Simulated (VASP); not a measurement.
# Cr: core levels, initial state

Cr, Im-3m (no. 229), 1 atom in the cell. LDA, core levels, initial state; PAW potentials Cr_pv (LDA set).

## Input

INCAR:
```
SYSTEM = Cr
GGA = CA ; PREC = Accurate
ENCUT = 700 ; EDIFF = 1E-8
LREAL = .FALSE. ; LASPH = .TRUE.
ALGO = Normal ; NELM = 120
LWAVE = .FALSE. ; LCHARG = .FALSE.
ISMEAR = 1 ; SIGMA = 0.05
ISPIN = 2 ; MAGMOM = 3
LORBIT = 11 ; LMAXMIX = 4
ICORELEVEL = 1 ; KPAR = 2
```

KPOINTS:
```
Automatic mesh
0
Gamma
  25 25 25
  0 0 0
```

POSCAR:
```
Cr
1.0
   -1.4844496776      1.4844496776      1.4844496776
    1.4844496776     -1.4844496776      1.4844496776
    1.4844496776      1.4844496776     -1.4844496776
Cr
1
Direct
    0.0000000000      0.0000000000      0.0000000000
```

Commands:
```
cat potpaw_LDA.64/Cr_pv/POTCAR > POTCAR
mpirun -np 2 vasp_std > vasp.out
```

## Result

Core levels:

| Atoms | Below the reference (eV) | Shift (eV) |
|---|---|---|
| Cr1 | 558.56 | 0.00 |

Levels are counted from the Fermi level; shells: Cr 2p.

Limits: Levels are depths of Cr 2p below the Fermi level.

VASP 6.6.1 took 33 s on 2 cores (Intel Xeon 6975P-C (Granite Rapids)), a shared host.
